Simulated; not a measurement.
CdO, CdSe, CdTe: one prototype (wurtzite), with O, Se, Te on the same site. Each was relaxed with r2SCAN in a PAW code, and the gaps are read on those cells (d direct, i indirect). The cells were built from prototypes, so some may not be known phases; spin polarisation is off.

```tsv
compound	a (Å)	c (Å)	gap, PBE (eV)	gap, r2SCAN (eV)	gap, HSE06 (eV)
CdO	3.650	5.635	0	0.18 d (Γ)	1.12 d (Γ)
CdSe	4.341	7.077	0.61 d (Γ)	1.11 d (Γ)	1.54 d (Γ)
```

(1) Fill in the row for CdTe.

Results:

(1)

| compound | a (Å) | c (Å) | gap, PBE (eV) | gap, r2SCAN (eV) | gap, HSE06 (eV) |
| --- | --- | --- | --- | --- | --- |
| CdTe | 4.634 | 7.596 | 0.70 d (Γ) | 1.21 d (Γ) | 1.55 d (Γ) |

Around Cd lie 4 Te at 2.84 Å; around Te lie 4 Cd at 2.84 Å.

Spin-orbit coupling is left out, which matters wherever the heavy atoms make up the band edges.

The meshes of the hybrids are coarse, so their gaps aren't converged to the digits shown.

Cost: 17 timed runs behind this (inputs of 4 atoms) needed 7 s to 3 min of wall time each (median 24 s), on 2 to 4 threads of Arm Neoverse N1 or Arm Neoverse V2 (where recorded). Some hosts were shared with other jobs. The program was a development build.
